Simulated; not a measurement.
Trial structure of Te3O2, not yet relaxed:

```cif
data_structure
_symmetry_space_group_name_H-M 'P321'
_symmetry_Int_Tables_number 150
_cell_length_a 4.3168
_cell_length_b 4.3168
_cell_length_c 6.7422
_cell_angle_alpha 90.000
_cell_angle_beta 90.000
_cell_angle_gamma 120.000
_cell_volume 108.81
loop_
_atom_site_label
_atom_site_type_symbol
_atom_site_symmetry_multiplicity
_atom_site_Wyckoff_symbol
_atom_site_fract_x
_atom_site_fract_y
_atom_site_fract_z
_atom_site_occupancy
Te1 Te 3 e 0.25000 0.25000 0.00000 1
O1 O 2 d 0.33333 0.66667 0.25000 1
```

The calculation used an electronic-structure code, DFT PBE, scalar-relativistic, plane waves, PAW. Plane waves to 420 eV, a k mesh through Γ of 6×6×4 on the computed 5-atom cell and Gaussian smearing (0.10 eV); no spin polarisation.

Energies over the elements count from the elements' standard structures at the same level (O₂ as a molecule), with no fitted energy shifts.

Task: Estimate its pressure, forces and energy as it stands.

Result: The pressure is 146.5 GPa (the mean over three directions, positive in compression), the largest force is 75.51 eV/Å, and the energy is +8.43 eV/atom against the elements. The shortest distance is 1.87 Å, so close that the PAW spheres overlap strongly and these values are rough.

Task: Is it a good guess?

Result: A poor one: relaxing gains about 8.5 eV/atom (the start's value is from the coarse mesh, so the gain is rough) in 31 ionic steps and ends at −0.09 eV/atom on the finer mesh. The symmetry goes from P321 (No. 150) to P-3m1 (No. 164). The volume per atom grows by 47.8 %, from 21.8 to 32.2 Å³. The shortest distance goes from 1.87 Å (Te–Te) to 2.24 Å (Te–O). Conventional cell: a = 6.183 Å, c = 4.858 Å. Te has 2 O at 2.24 Å; O is surrounded by 3 Te at 2.24 Å.

The last run used a 6×6×8 mesh (in the run's order of axes) for its 5-atom cell and Gaussian smearing of 0.10 eV. Weakly bound directions are ill-defined at this level, which has no dispersion term. Spin–orbit coupling, which can matter for Te, is left out. The cell is a metal run without spin; a magnetic state may lie lower. The reference form of Te is held partly by dispersion forces, which this level lacks. The relaxation can't lower the symmetry of the start, and the grade says only how near the guess is to its own end. A structure relaxed within its symmetry needn't be a true minimum. Another cell of Te3O2 relaxed alike, in R-3m, lies 224 meV/atom lower, so this cell isn't the stable form at this level.

Wall time of the runs with 5 atoms in the input, where recorded: PBE single point, 10 s; PBE cell relaxation (3 runs), 85 s to 5.7 min each. They ran on one thread of Arm Neoverse V1. Launch command: `dft run input.yaml --threads 1 --pin off --max-ram 2560MiB --backend cpu --events-out ev --progress --plain --runs-dir out`. The times give a sense of scale, and aren't a controlled comparison. The hosts were shared with other jobs. The program was a development build.
